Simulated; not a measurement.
Method: DFT PBE, scalar-relativistic, plane waves, PAW. All cells share a 420 eV cutoff and Γ-centred k meshes spaced about 0.3 Å⁻¹ or finer (0.25 for metals, 2π included). No spin polarisation.

These are static total energies at zero pressure.

Two relaxed structures of Hf2Pd2Se2Br2O3:

A.

```
CELL_PARAMETERS angstrom
3.75703 -3.97583 0.00000
3.75703 3.97583 0.00000
-0.71158 0.00000 8.60092
ATOMIC_POSITIONS crystal
Hf 0.84148 0.36740 0.68523
Hf 0.36740 0.84148 0.68523
Pd 0.15564 0.15564 0.17251
Pd 0.81759 0.81759 0.28132
Se 0.10703 0.10703 0.88050
Se 0.09017 0.09017 0.44531
Br 0.62418 0.19150 0.18839
Br 0.19150 0.62418 0.18839
O 0.61026 0.61026 0.74962
O 0.09837 0.59638 0.61175
O 0.59638 0.09837 0.61175
```

B.

```
CELL_PARAMETERS angstrom
7.67722 -1.70971 0.00000
7.67722 1.70971 0.00000
-3.99941 0.00000 12.58754
ATOMIC_POSITIONS crystal
Hf 0.05486 0.05486 0.93856
Hf 0.39372 0.39372 0.71691
Pd 0.82080 0.82080 0.49036
Pd 0.67714 0.67714 0.25693
Se 0.07768 0.07768 0.15435
Se 0.21009 0.21009 0.41200
Br 0.41355 0.41355 0.95480
Br 0.75396 0.75396 0.71349
O 0.40299 0.40299 0.57873
O 0.61446 0.61446 0.92698
O 0.96906 0.96906 0.77831
```

Question: Which is lower in energy, and by how much?

Answer: B is lower, by 209 meV/atom. A has space group Cm (No. 8), 23.4 Å³/atom and no gap on its mesh; B has space group Cm (No. 8), 30.0 Å³/atom and a gap of 0.84 eV. Counting Br, O or Se atoms around Hf and Pd (for each partner element, those within 1.25 times its shortest distance or 1.15 times the sum of covalent radii, where it is the nearest in units of that sum or under 1.3; a plus sign parts groups by distance over the sum of covalent radii; a slash parts the counts of unlike sites), A has Hf 5, Pd 3/4+2 and B has Hf 6, Pd 2+2/4. In A, around Hf lie 3 O at 1.96–1.99 Å, 1 Se at 2.68 Å and 1 Se at 2.94 Å; around Pd on its first site lie 2 Se at 2.44–2.52 Å, 2 Br at 2.55 Å, 1 Pd at 2.78 Å and 2 Br at 2.94 Å; Se on its first site has 1 Pd at 2.52 Å and 2 Hf at 2.68 Å; Br has 2 Pd at 2.51–2.55 Å and 1 Pd at 2.94 Å; O on a site of symmetry m is surrounded by 2 Hf at 1.96 Å; 3 more sites not described. In B, Hf on its first site has 2 O at 1.97 Å, 1 O at 2.13 Å, 1 Se at 2.76 Å and 2 Br at 2.82 Å; Pd on its first site is surrounded by 2 O at 2.23 Å, 2 Se at 2.41 Å, 1 Pd at 3.20 Å and 2 Hf at 3.33 Å; Se on its first site is surrounded by 2 Pd at 2.42 Å and 1 Hf at 2.76 Å; around Br on its first site lie 2 Hf at 2.82 Å, 1 Hf at 3.06 Å and 3 O at 3.21–3.22 Å; O on its first site is surrounded by 1 Hf at 1.87 Å and 2 Pd at 2.23 Å; 6 more sites not described. Both come from trial cells of a structure search.

No dispersion correction is applied, so the spacing and binding between layers, chains or molecules are poorly described (Cm at 30.0 Å³/atom), and this can change margins and order among such cells. Spin–orbit coupling, which can matter for Hf, is left out. Kohn–Sham gaps at this level usually fall short of measured ones. Trial moments fell under 0.15 μB along the way in Cm; another start might hold them. With atoms moved at random, B came back. A had no clear such test and can be a saddle point.

Wall-clock times with 11 atoms in the input, where recorded: PBE single point (2 runs), 73 to 74 s each on one thread; PBE cell relaxation (2 runs), 15 s to 18 min each on 1 to 16 threads. They ran on Intel Xeon 6975P-C (Granite Rapids). Launch command of the longest: `dft run input.yaml --threads 1 --pin off --max-ram 2816MiB --backend cpu --events-out ev --progress --plain --runs-dir out`. Each time covers all that its run computed. The hosts were shared, so the times are rough. The program was a development build.
